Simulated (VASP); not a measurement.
# ScAl₃: energy at fixed spin moment

ScAl₃, Pm-3m (no. 221), 4 atoms in the cell. LDA, fixed spin moment; PAW potentials Sc_sv, Al (LDA set).

Volume against the source cell: 1.

## Input

INCAR.step1:
```
ALGO = Normal ; EDIFF = 1E-7
ENCUT = 600 ; GGA = CA
ISIF = 2 ; ISMEAR = -5
ISPIN = 2 ; LASPH = True
LCHARG = False ; LMAXMIX = 4
LORBIT = 11 ; LREAL = False
LWAVE = False ; MAGMOM = 0 0 0 0
NELM = 200 ; NUPDOWN = 0.0
PREC = Accurate ; SIGMA = 0.05
VOSKOWN = 1
```

INCAR.step2, as INCAR.step1 but for:
```
- MAGMOM = 0 0 0 0
- NUPDOWN = 0.0
+ MAGMOM = 0.208 0 0 0
+ NUPDOWN = 0.21
```

INCAR.step3 to INCAR.step6 change the same tags again: MAGMOM = 0.416 0 0 0, 0.624 0 0 0, 0.832 0 0 0, 1.04 0 0 0; NUPDOWN = 0.42, 0.62, 0.83, 1.04.

INCAR.step7, as INCAR.step6 but for:
```
- NUPDOWN = 1.04
```

KPOINTS:
```
Automatic mesh
0
Gamma
  13 13 13
  0 0 0
```

POSCAR:
```
ScAl3
1.0
    4.0878065700      0.0000000000      0.0000000000
    0.0000000000      4.0878065700      0.0000000000
    0.0000000000      0.0000000000      4.0878065700
Sc Al
1 3
Direct
    0.0000000000      0.0000000000      0.0000000000
    0.5000000000      0.5000000000      0.0000000000
    0.0000000000      0.5000000000      0.5000000000
    0.5000000000      0.0000000000      0.5000000000
```

Commands (each step's output is kept before the next begins):
```
cat potpaw_LDA.64/Sc_sv/POTCAR potpaw_LDA.64/Al/POTCAR > POTCAR
cp INCAR.step1 INCAR
mpirun -np 4 vasp_std > vasp.out
rm WAVECAR CHG
cp INCAR.step2 INCAR
mpirun -np 4 vasp_std > vasp.out
rm WAVECAR CHG
cp INCAR.step3 INCAR
mpirun -np 4 vasp_std > vasp.out
rm WAVECAR CHG
cp INCAR.step4 INCAR
mpirun -np 4 vasp_std > vasp.out
rm WAVECAR CHG
cp INCAR.step5 INCAR
mpirun -np 4 vasp_std > vasp.out
rm WAVECAR CHG
cp INCAR.step6 INCAR
mpirun -np 4 vasp_std > vasp.out
rm WAVECAR CHG
cp INCAR.step7 INCAR
mpirun -np 4 vasp_std > vasp.out
```

## Result

- Moment at the minimum, by a parabola in the squared moment through the lowest point and its neighbours (muB per cell): 0.00
- Energy there by the same parabola, against the smallest moment (meV/atom): 0.0
- Moment left free (muB per cell): 0.00
- Energy at the first moment above zero (meV/atom): 3.4

Energy at fixed total moment:

| Moment (muB per cell) | Energy (meV/atom) | Pressure (GPa) |
|---|---|---|
| 0.00 | 0.0 | -3.5 |
| 0.21 | 3.4 | -3.5 |
| 0.42 | 13.9 | -3.3 |
| 0.62 | 30.6 | -3.1 |
| 0.83 | 53.7 | -2.8 |
| 1.04 | 82.9 | -2.5 |

Limits: Only the total moment is fixed, so points can lie on different arrangements of the site moments.

VASP 6.6.1 took 170 s on 4 cores (Intel Xeon 6975P-C (Granite Rapids)), a shared host.
